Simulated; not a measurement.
# MgTe: a single-point run

Aim: a sound single-point run of MgTe. The structure is shown as the input types it. The cell is built on a prototype (zincblende) and needn't be the phase found in nature.

Computed with an electronic-structure code (density functional or hybrid calculation with the settings of its input, plane waves (as first typed), unless a step's input says otherwise).

3 further runs of the same task are left out: 1 for a known fault of the program, 2 that didn't finish.

## Step 1: The starting structure

The structure is cubic, space group F-43m (No. 216). Conventional cell: a = 6.466 Å, b = 6.466 Å, c = 6.466 Å, α = 90.00°, β = 90.00°, γ = 90.00°. Around Mg (site symmetry -43m) lie 4 Te at 2.80 Å. Te (site symmetry -43m) is surrounded by 4 Mg at 2.80 Å.

As a file:

```
Mg Te
1.0
     0.00000    3.23311    3.23311
     3.23311    0.00000    3.23311
     3.23311    3.23311    0.00000
Mg Te
1 1
Direct
  0.00000 0.00000 0.00000
  0.25000 0.25000 0.25000
```

## Step 2: Running it

input.yaml

```yaml
crystal:
  lattice:
    - [0.0, 3.2331115461, 3.2331115461]
    - [3.2331115461, 0.0, 3.2331115461]
    - [3.2331115461, 3.2331115461, 0.0]
  atoms:
    - { symbol: Mg, position: [0.0, 0.0, 0.0] }
    - { symbol: Te, position: [0.25, 0.25, 0.25] }
kpoints:
  mp_grid: { grid: [1, 1, 1] }
hamiltonian:
  xc: pbesol
scf:
  occupations: { method: fixed }
  n_extra_bands: 4
output:
  forces: true
  stress: true
  eigenvalues: true
```

Run with:

```sh
$ dft run input.yaml --threads 4 --pin off --max-ram 3686MiB --backend cpu --events-out ev --progress --plain --runs-dir out
```

What happens when this is run?

This run ends as converged. It gives a pressure of 17 GPa, which is large; a structure far from rest gives such values too, whatever the setting.

The suspect setting: kpoints.mp_grid.grid is [1, 1, 1]. One k-point can't sample the Brillouin zone of so small a cell.

Run again and compare: set kpoints.mp_grid.grid to [6, 6, 6].

Cost: of two timed runs behind this (inputs of 2 atoms), the shorter took 1.1 s of wall time and the longer 2.1 s, on 4 threads (processor not recorded). Among them: PBEsol single point, 2.1 s. The program was a development build.
